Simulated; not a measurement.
# Structure search for GdTa3O

These are results of DFT PBE, scalar-relativistic, plane waves, PAW, not measurements. All cells share a 420 eV cutoff and Γ-centred k meshes spaced at most about 0.3 Å⁻¹ (about 0.25 or finer for metals, 2π included). Spin is collinear.

Formation energies are uncorrected and refer to the elements' standard structures at the same level (O₂ as a molecule).

All energies are static (0 K, no zero-point motion). Only the structures computed here compete, so a lower one can exist. Spin–orbit coupling, which can matter for Ta, is left out. The 4f shell of Gd is treated without a Hubbard U, which places its levels poorly. The magnetic state reached may not be the lowest.

Invented guesses were relaxed alike, and ends that match in structure, energy and magnetic state were merged. ΔE counts from the first row. Coordination counts Gd or Ta atoms around O (for each partner element, those within 1.25 times its shortest distance or 1.15 times the sum of covalent radii, where it is the nearest in units of that sum or under 1.3; the shortest distance is added where it is long for a bond). The ends were matched against large subsets of the Crystallography Open Database and the Materials Project, so a missing match doesn't prove that a structure is unreported.

```tsv
#	reached from	type and space group	atoms	Å³/atom	coordination	ΔE (meV/atom)	gap on mesh (eV)	moments	in databases
1	BaCeO3 type (Pm-3m)	antiperovskite, Pm-3m (No. 221)	5	17.3	O 6	0	0.00	parallel, 7.0 μB	no match
2	random cell	P-6m2 (No. 187)	5	22.3	O 3	291	0.00	parallel, 6.7 μB	no match
3	CaTiO3 type (Cmmm)	Cmmm (No. 65)	5	27.6	O 2	2091	0.00	parallel, 6.9 μB, with smaller opposite ones on Ta	no match
4	NaNbO3 type (Pm-3m)	antiperovskite, Pm-3m (No. 221)	5	23.0	O 12 from 3.4 Å	3126	0.00	parallel, 6.3 μB, with smaller opposite ones on Ta	no match
```

The lowest: Space group Pm-3m (No. 221), cubic, a = 4.422 Å. Around Gd lie 12 Ta at 3.13 Å; Ta has 2 O at 2.21 Å, 4 Gd at 3.13 Å and 8 Ta at 3.13 Å; O is surrounded by 6 Ta at 2.21 Å. Its energy over the elements is −0.38 eV/atom. Whether it is stable depends on the other phases of the system, which aren't compared here. An observed structure of this formula, if there is one, may be missing.

```
Gd Ta O
1.0
     4.42179    0.00000    0.00000
     0.00000    4.42179    0.00000
     0.00000    0.00000    4.42179
Gd Ta O
1 3 1
Direct
  0.00000 0.00000 0.00000
  0.50000 0.50000 0.00000
  0.00000 0.50000 0.50000
  0.50000 0.00000 0.50000
  0.50000 0.50000 0.50000
```

The second: Space group P-6m2 (No. 187), hexagonal, a = 3.732 Å, c = 9.231 Å. Gd has 3 O at 2.15 Å, 6 Gd at 3.73 Å and 6 Ta at 3.75 Å; around Ta on a site of symmetry 3m lie 3 Ta at 2.65 Å, 1 Ta at 3.08 Å, 6 Ta at 3.73 Å, 3 Gd at 3.75 Å and 3 O at 3.75 Å; Ta on a site of symmetry -6m2 has 6 Ta at 2.65 Å and 6 Ta at 3.73 Å; O is surrounded by 3 Gd at 2.15 Å. Counting Gd or Ta atoms around O, the first has O 6 and the second has O 3. Cells relaxed within their symmetry can be saddle points. Some types were kept out of the candidates beforehand, so the set may lack a known form.
